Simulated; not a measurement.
The calculation used DFT PBE, scalar-relativistic, plane waves, PAW. All cells share a 420 eV cutoff and Γ-centred k meshes spaced about 0.3 Å⁻¹ or finer (0.25 for metals, 2π included). No spin polarisation in the final relaxations.

These are static total energies at zero pressure. All come from trial cells, and lower structures may exist.

Task: These unrelaxed guesses for Mg₅ZrN₂ are each relaxed within their symmetry. Order them by the energy at which they end, lowest first.
A.

```
CELL_PARAMETERS angstrom
3.25000 0.00000 0.00000
0.00000 3.25000 0.00000
0.00000 0.00000 22.20000
ATOMIC_POSITIONS crystal
Mg 0.00000 0.50000 0.76500
Mg 0.00000 0.50000 0.15000
Mg 0.50000 0.00000 0.23500
Mg 0.50000 0.00000 0.85000
Mg 0.00000 0.50000 0.61000
Mg 0.50000 0.00000 0.53700
Mg 0.50000 0.00000 0.39000
Mg 0.00000 0.50000 0.46300
Mg 0.00000 0.50000 0.31500
Mg 0.50000 0.00000 0.68500
Zr 0.00000 0.50000 0.95000
Zr 0.50000 0.00000 0.05000
N 0.00000 0.50000 0.85000
N 0.00000 0.50000 0.05000
N 0.50000 0.00000 0.15000
N 0.50000 0.00000 0.95000
```

B.

```
CELL_PARAMETERS angstrom
3.20000 0.00000 0.00000
-1.60000 2.77128 0.00000
0.00000 0.00000 13.20000
ATOMIC_POSITIONS crystal
Mg 0.66667 0.33333 0.18000
Mg 0.66667 0.33333 0.82000
Mg 0.00000 0.00000 0.66000
Mg 0.66667 0.33333 0.50000
Mg 0.00000 0.00000 0.34000
Zr 0.00000 0.00000 0.00000
N 0.33333 0.66667 0.09500
N 0.33333 0.66667 0.90500
```

Result: A (ends in P4/nmm, 0 meV/atom), B (ends in P-6m2, 54 meV/atom).

A magnetic state wasn't ruled out in cells without spin, among them P-6m2. With atoms moved at random, P4/nmm and P-6m2 came back. Some types were kept out of the candidates beforehand, so the set may lack a known form.

Time and hardware: 4 of the runs behind this (PBE cell relaxation; inputs of 8 to 16 atoms) took 60 s to 7.6 min of wall time each, on one thread of Arm Neoverse V2. Launch command: `dft run input.yaml --threads 1 --pin off --max-ram 2560MiB --backend cpu --events-out ev --progress --plain --runs-dir out`. The hosts were shared, and the program was a development build.
